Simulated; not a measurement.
## Core-electron binding energies in K2PtBr6

Cell: an entry of the Crystallography Open Database (COD) whose atoms were relaxed with PBE, the cell held; a hole's nearest image is 7.3 Å away.

Space group Fm-3m (No. 225); a = 10.3500 Å.

```csv
site,Wyckoff,site symmetry,x,y,z
K1,8c,-43m,0.2500,0.2500,0.2500
Pt3,4a,m-3m,0.0000,0.0000,0.0000
Br4,24e,4m.m,0.2409,0.5000,0.5000
```

One atom of each set is listed; the run and its k-mesh use a cell of 9 atoms with edges of 7.32, 7.32, 7.32 Å.

Computed with an electronic-structure code: DFT, PBE, plane waves and PAW, scalar-relativistic, 420 eV cutoff, Γ-centred 3×3×3 k-points, fixed occupations.

Each value is a total-energy difference between the cell with one core hole and the ground state (ΔSCF), counted from the top of the valence band. The cell with the hole is spin-polarised, as the shell with the hole is left with one unpaired spin. The periodic images are corrected with the calculated ε∞ = 4.25.

(1) What binding energies does the calculation give for K 2p, Pt 4f, Br 3d?

The program doubts some values: the cell is too small to check the potential alignment. Absolute PBE values can be off by an eV or more, and the 3d and 4f lines of heavy atoms by several eV. Multiplets, satellites and widths aren't calculated.

Results:

(1) 

```
 line  atom      first shell  E_B (eV)  j = l + ½ / j = l − ½ (eV)
 K 2p     1  12 Br at 3.66 Å     291.9               290.9 / 293.7
Pt 4f     3   6 Br at 2.49 Å      73.6                 72.2 / 75.5
Br 3d     4   1 Pt at 2.49 Å      67.2                 66.8 / 67.8
```

For p, d and f shells E_B is the weighted mean of the two lines, whose splitting comes from the free atom's Dirac orbitals.

Cost: the run behind this (9 atoms in its input) took 25 s (wall time) on one thread of AMD EPYC 9R45 (Zen 5). Command: `dft run input.yaml --threads 1 --pin off --max-ram 2560MiB --backend cpu --events-out ev --progress --plain --runs-dir out`. The host was shared, and the program was a development build.
